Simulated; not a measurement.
All numbers below come from DFT PBE, scalar-relativistic, plane waves, PAW. Settings: cutoff 420 eV, Γ-centred meshes spaced at most about 0.3 Å⁻¹, and about 0.25 Å⁻¹ or finer for metals (2π included), Gaussian smearing. No spin polarisation.

These are static total energies at zero pressure.

Two relaxed structures of Rb2Ge:

A. Space group Pmma (No. 51), orthorhombic, a = 4.254 Å, b = 9.416 Å, c = 9.077 Å. Rb is surrounded by 2 Ge at 3.53 Å, 1 Ge at 3.79 Å, 2 Rb at 4.25 Å and 6 Rb at 4.63–5.06 Å; Ge has 2 Ge at 2.55 Å, 4 Rb at 3.53 Å and 2 Rb at 3.79 Å.

B. Space group R3m (No. 160), trigonal, a = 10.827 Å, c = 12.567 Å. Rb on a site of symmetry m is surrounded by 2 Ge at 3.52–3.64 Å, 1 Ge at 3.94 Å and 2 Rb at 4.78 Å; Rb on a site of symmetry 3m has 1 Ge at 3.57 Å; Ge on its first site has 1 Ge at 2.26 Å and 4 Rb at 3.52–3.57 Å; Ge on its second site is surrounded by 1 Ge at 2.26 Å, 3 Rb at 3.64 Å and 3 Rb at 3.94 Å.

Question: Which form is favoured at zero pressure, and by what margin per atom?

Answer: A is lower, by 82 meV/atom. A has space group Pmma (No. 51), 60.6 Å³/atom and no gap on its mesh; B has space group R3m (No. 160), 70.9 Å³/atom and no gap. Counting Ge atoms around Rb (those within 1.25 times the shortest such distance or 1.15 times the sum of covalent radii; a slash parts the counts of unlike sites), A has Rb 3 and B has Rb 1/3. A holds Ge–Ge chains (shortest 2.55 Å); B holds Ge–Ge pairs (shortest 2.26 Å). The denser one is the lower, and pressure would at first widen the difference. Both come from invented guesses. The lowest form computed isn't among them: it has space group P2_1/m (No. 11), 52.2 Å³/atom and lies 25 meV/atom below the best shown.

Cells relaxed within their symmetry can be saddle points. Some types were kept out of the candidates beforehand, so the set may lack a known form.
